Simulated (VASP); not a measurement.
A run of VASP 6.6.1 is set up as follows.

File INCAR:

```
SYSTEM = BP
PREC = Accurate ; ENCUT = 600
EDIFF = 1E-7 ; ISMEAR = 0
SIGMA = 0.02 ; LREAL = .FALSE.
LASPH = .TRUE. ; NELM = 100
ALGO = Fast ; ISIF = 3
LWAVE = .FALSE. ; LCHARG = .FALSE.
GGA = PE ; IBRION = 2
NSW = 60 ; EDIFFG = -0.01
LATTICE_CONSTRAINTS = .FALSE. .FALSE. .TRUE. ; KPAR = 4
```

File KPOINTS:

```
Automatic mesh
0
G
  8 5 8
  0 0 0
```

File POSCAR:

```
BP
1.0
    3.2047102931      0.0000000000      0.0000000000
    0.0000000000      4.5321447600      0.0000000000
    0.0000000000      0.0000000000      3.2047102931
B P
2 2
Direct
    0.0000000000      0.0000000000      0.0000000000
    0.5000000000      0.5000000000      0.5000000000
    0.0000000000      0.2500000000      0.5000000000
    0.5000000000      0.7500000000      0.0000000000
```

Potentials or basis: VASP PAW PBE potentials, release 64 (B, P).

The run is started by

```console
$ cat potpaw_PBE.64/B/POTCAR potpaw_PBE.64/P/POTCAR > POTCAR
$ mpirun -np 4 vasp_std > vasp.out
```

Task: What does it give for the relaxed volume?

Result: 11.74 Å³/atom.

Task: What does it give for the relaxed cell?

Result: a = 3.205 Å, b = 4.532 Å, c = 3.233 Å, α = 90.00°, β = 90.00°, γ = 90.00°.

Step by step:
```csv
step,energy change (eV),largest force (eV/Å),pressure (GPa),volume (Å³)
1,0.0000,0.0000,1.55,46.55
2,-0.0106,0.0000,0.63,46.80
3,-0.0107,0.0000,0.62,46.81
4,-0.0122,0.0000,0.48,46.84
5,-0.0166,0.0000,0.11,46.96
```

Caveat: the run breaks the cell's symmetry a little.

Time and hardware: the PBE cell relaxation behind this (4 atoms in its input) took 15 s (wall time) on 4 MPI ranks of AMD EPYC 9R45 (Zen 5). The host was shared with other jobs, which can slow a run.
